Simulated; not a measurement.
Computed with DFT PBE, scalar-relativistic, plane waves, PAW. Settings: cutoff 420 eV, Γ-centred meshes spaced at most about 0.3 Å⁻¹, and about 0.25 Å⁻¹ or finer for metals (2π included), Gaussian smearing. No spin polarisation in the final relaxations.

These are static total energies at zero pressure.

Two forms of Si were relaxed alike.

A.

```
Si
1.0
     3.90575    0.00000    0.00000
    -1.95287    3.38248    0.00000
     0.00000    0.00000    4.11666
Si
3
Direct
  0.00000 0.50000 0.33333
  0.50000 0.50000 0.66667
  0.50000 0.00000 0.00000
```

B.

```
Si
1.0
     2.53250    0.00000    0.00000
     0.00000    2.53250    0.00000
     0.00000    0.00000    2.53250
Si
1
Direct
  0.50000 0.50000 0.50000
```

Question: Which form is favoured at zero pressure, and by what margin per atom?

Answer: A is lower, by 148 meV/atom. A has space group P6_422 (No. 181), 18.1 Å³/atom and no gap on its mesh; B has the simple cubic type, space group Pm-3m (No. 221), 16.2 Å³/atom and no gap. Counting all near atoms (those within 1.25 times the shortest such distance or 1.15 times the sum of covalent radii), A has Si 4 and B has Si 6. The lower one is the more open, so pressure narrows the difference. In A, Si is surrounded by 4 Si at 2.39 Å. In B, Si has 6 Si at 2.53 Å. Both come from invented guesses. The part of the Crystallography Open Database at hand lists Si in space groups No. 64, 74, 164, 191, 194 and others; no cell shown has one of them.

The zero gap of P6_422 may come from the functional, which often closes small gaps. Cells relaxed within their symmetry can be saddle points.

The 148 meV/atom preference for the P6_422 form fits silicon's tendency towards directional covalent bonding. With four neighbours at 2.39 Å, its four valence electrons can form localised two-electron bonds through sp³-like hybrids. In the simple cubic form the same electrons are spread over six contacts, so each is weaker and longer, at 2.53 Å, and the bonding is more delocalised. The denser packing does not make up for this loss at zero pressure.

Four-coordination alone does not make the P6_422 network ideal, however. Its two pairs of bonds are twisted away from the perpendicular arrangement of a regular tetrahedron, which spreads the bond angles and probably costs much of the energy that fourfold bonding gains. Diamond-type silicon avoids this strain and is the known ground state at ambient pressure, so the margin ranks two competing higher-energy structures. Nor would a crossing between them under compression predict an observed transition, since silicon then adopts other dense phases, such as the β-tin type.

Of two of the runs behind this (PBE cell relaxation), the shorter took 52 s of wall time and the longer 2.4 min, on one thread of Arm Neoverse V1. Launch command of the longer: `dft run input.yaml --threads 1 --pin off --max-ram 2560MiB --backend cpu --events-out ev --progress --plain --runs-dir out`. The hosts were shared with other jobs. The program was a development build.
